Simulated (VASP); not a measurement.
# Si5H26F6 in VASP: further runs, part 2 of 3

VASP 6.6.1.

## (3) Single point, PBE+D3(BJ)

File INCAR:

```
ALGO = Normal
EDIFF = 1E-7
ENCUT = 520
GGA = PE
ISIF = 2
ISMEAR = -1
IVDW = 12
LASPH = True
LCHARG = True
LELF = True
LREAL = Auto
LVHAR = True
LWAVE = False
NBANDS = 68
NELM = 60
PREC = Accurate
SIGMA = 0.05
```

File KPOINTS:

```
k-points
0
Gamma
  1 1 1
```

File POSCAR:

```
Si5H26F6
1.0
    8.4230660000      0.0000000000      0.0000000000
    0.0000000000      8.4230660000      0.0000000000
    0.0000000000      0.0000000000      8.4230660000
Si H F
5 26 6
Direct
    0.8437070302      0.5267440621      0.2492085424
    0.1519992839      1.0262652578      0.9751318582
    0.3046396645      0.3985722064      0.4937275809
    0.6269332331      0.6642593089      0.7451680896
    0.1736066178      0.8977728537      0.4232781745
    0.8109398644      0.5988436990      0.4117028170
    0.6873269187      0.4145165193      0.1983600746
    0.9080660178      0.6484693341      0.1429289525
    0.9889154377      0.4132699423      0.2756834625
    0.0088328882      1.0447383411      1.0780041377
    0.0854439464      1.1181439158      0.8369517703
    0.3008761893      1.0947201411      1.0369976918
    0.1785573092      0.8510796425      0.9402395755
    0.4485540063      0.3003538142      0.5215915440
    0.1680029576      0.3099346485      0.5381175928
    0.2775948805      0.5410381445      0.5687477695
    0.2864871295      0.4124745075      0.3187319202
    0.7883946297      0.7507005169      0.7260895261
    0.5302344776      0.6228254652      0.8914093752
    0.4943093168      0.7197497918      0.6387222895
    0.6678684460      0.5170326340      0.6622647858
    0.1229837211      0.8142521975      0.2880898713
    0.3361839976      0.7976549157      0.4524836918
    0.1775244311      1.0733027617      0.3755402130
    0.0786530700      0.8838468083      0.5746126173
    0.4526736464      1.0229885412      0.7310758339
   -0.0074913339      0.4399941779      0.9158897722
    0.7594265556      0.1480695984     -0.0553955056
    0.9478496310      0.1618175614      0.3721329027
    0.7934284262      0.1217371442      0.5894053306
    0.2317445928      0.5056116146      1.0011200197
    0.4051731282      0.9251381860      0.7732101351
    0.0501836267      0.4637503731      0.8176713800
    0.7136356286      0.2362678863     -0.0236612179
    0.8991025358      0.0696539716      0.3904160314
    0.7130420206      0.0932914452      0.6483506125
    0.2911054003      0.5627998166      1.0798443227
```

Potentials or basis: VASP PAW PBE potentials, release 64 (Si, H, F).

On the command line:

```
cat potpaw_PBE.64/Si/POTCAR potpaw_PBE.64/H/POTCAR potpaw_PBE.64/F/POTCAR > POTCAR
mpirun -np 1 vasp_gam > vasp.out
```

OUTCAR:

```text
EDIFF = 1E-7
   ENCUT = 520
   GGA = PE
   ISIF = 2
   ISMEAR = -1
   IVDW = 12
   LASPH = True
   LREAL = Auto
   NELM = 60
   PREC = Accurate
 IVDW          = 12

 ion  position               nearest neighbor table
   1  0.844  0.527  0.249-   8 1.47   6 1.52   9 1.57   7 1.68
   2  0.152  0.026  0.975-  12 1.48  10 1.49  11 1.51  13 1.52
   3  0.305  0.399  0.494-  16 1.38  15 1.42  14 1.49  17 1.49
   4  0.627  0.664  0.745-  21 1.46  20 1.51  19 1.52  18 1.55
   5  0.174  0.898  0.423-  22 1.40  25 1.51  24 1.53  23 1.63
   6  0.811  0.599  0.412-   1 1.52
   7  0.687  0.415  0.198-   1 1.68
   8  0.908  0.648  0.143-   1 1.47
   9  0.989  0.413  0.276-   1 1.57
  10  0.009  0.045  0.078-   2 1.49
  11  0.085  0.118  0.837-   2 1.51
[... 24 lines left out ...]
  36  0.713  0.093  0.648-  30 0.87
  37  0.291  0.563  0.080-  31 0.96

  LATTYP: Found a simple cubic cell.
 ALAT       =     8.4230660000

  Lattice vectors:

 A1 = (   8.4230660000,   0.0000000000,   0.0000000000)
 A2 = (   0.0000000000,   8.4230660000,   0.0000000000)
 A3 = (   0.0000000000,   0.0000000000,   8.4230660000)
[... 226 lines left out ...]
 fundamental gap:      4.8716293818
 Fermi energy:        -2.7823525028

 k-point     1 :       0.0000    0.0000    0.0000
  band No.  band energies     occupation
      1     -28.4276      2.00000
      2     -27.8124      2.00000
      3     -27.6973      2.00000
      4     -27.3798      2.00000
      5     -26.9218      2.00000
      6     -26.6492      2.00000
[... 48 lines left out ...]
     55       3.1117      0.00000
     56       3.3631      0.00000
 [bands above 56 left out]

------------------------ aborting loop because EDIFF is reached ----------------------------------------

 Edisp (eV)   -1.32785

 E8    (eV) :    -0.3585

  FORCE on cell =-STRESS in cart. coord.  units (eV):
  Direction    XX          YY          ZZ          XY          YZ          ZX
  --------------------------------------------------------------------------------------
  -------------------------------------------------------------------------------------
  Total      -2.26450     5.12283     2.71301     0.49266     2.32350    -2.74857
  in kB      -6.07118    13.73441     7.27364     1.32084     6.22936    -7.36897
  external pressure =        4.98 kB  Pullay stress =        0.00 kB

 VOLUME and BASIS-vectors are now :
 -----------------------------------------------------------------------------
  energy-cutoff  :      520.00
  volume of cell :      597.60
      direct lattice vectors                 reciprocal lattice vectors
     8.423066000  0.000000000  0.000000000     0.118721615  0.000000000  0.000000000
     0.000000000  8.423066000  0.000000000     0.000000000  0.118721615  0.000000000
     0.000000000  0.000000000  8.423066000     0.000000000  0.000000000  0.118721615

 POSITION                                       TOTAL-FORCE (eV/Angst)
 -----------------------------------------------------------------------------------
      7.10660      4.43680      2.09910        -0.906307     -1.898138      1.010282
      1.28030      0.22123      8.21360        -0.640199     -0.702087     -0.579325
      2.56600      3.35720      4.15870         0.531389     -1.714049     -1.802547
      5.28070      5.59510      6.27660        -0.450329     -0.207887     -0.960467
      1.46230      7.56200      3.56530         1.907385      0.048707      1.560676
      6.83060      5.04410      3.46780         0.067178     -0.112566     -0.529579
[... 29 lines left out ...]
      6.00600      0.78580      5.46110        -4.018447     -1.297709      3.217005
      2.45200      4.74050      0.67253        -0.542078     -0.482906     -0.695191
 -----------------------------------------------------------------------------------
    total drift:                                0.007015      0.000165     -0.006480

  FREE ENERGIE OF THE ION-ELECTRON SYSTEM (eV)
  ---------------------------------------------------
  free  energy   TOTEN  =      -141.3768029719 eV

  energy  without entropy=     -141.3768029718  energy(sigma->0) =     -141.37680297
```

stdout:

```text
POSCAR found type information on POSCAR SiH F
 POSCAR found :  3 types and      37 ions
 scaLAPACK will be used
 LDA part: xc-table for (Slater+PW92), standard interpolation
 POSCAR, INCAR and KPOINTS ok, starting setup
 FFT: planning ... GRIDC
 FFT: planning ... GRID_SOFT
 FFT: planning ... GRID
 WAVECAR not read
 entering main loop
```

Run time: 85 s. Hardware: 1 thread of AMD EPYC 7R43 (Zen 3), shared host; peak memory 0.51 GiB.

Results:

* Free energy: -141.3768 eV
* Pressure: 0.5 GPa
* Largest force: 5.309 eV/Å
* Band gap on the k mesh: 4.87 eV, direct
* Dispersion energy per atom: -0.036 eV

Forces on the atoms (eV/Å):
```
Si  -0.906 -1.898  1.010
Si  -0.640 -0.702 -0.579
Si   0.531 -1.714 -1.803
Si  -0.450 -0.208 -0.960
Si   1.907  0.049  1.561
H    0.067 -0.113 -0.530
H    1.705  1.427  0.354
H   -0.186  0.262 -0.573
H   -0.765  0.356 -0.184
H    0.165 -0.033  0.473
H    0.507 -0.129 -0.161
H    0.004  0.276  0.209
H   -0.308  0.604  0.142
H    0.161  0.196  0.346
H   -1.078 -1.010  0.520
H    0.212  2.193  1.205
H    0.176  0.167 -0.066
H   -0.966  0.028  0.696
H    0.876  0.325  0.101
H    0.667  0.152 -0.059
H    0.218 -0.794  0.040
H   -1.054 -0.832 -1.288
H   -1.104  1.393 -0.128
H    0.637 -0.745  0.253
H    0.086 -0.127 -0.443
H   -0.580 -1.551  0.554
H    0.583  0.322 -1.635
H    1.898 -3.748 -1.449
H    1.734  3.072 -0.837
H    3.839  1.133 -3.106
H    0.552  0.579  0.421
F    0.668  2.183 -0.524
F   -0.676 -0.350  1.845
F   -1.821  3.693  1.316
F   -2.097 -2.676  0.756
F   -4.018 -1.298  3.217
F   -0.542 -0.483 -0.695
```

(Continued in part 3 of 3.)
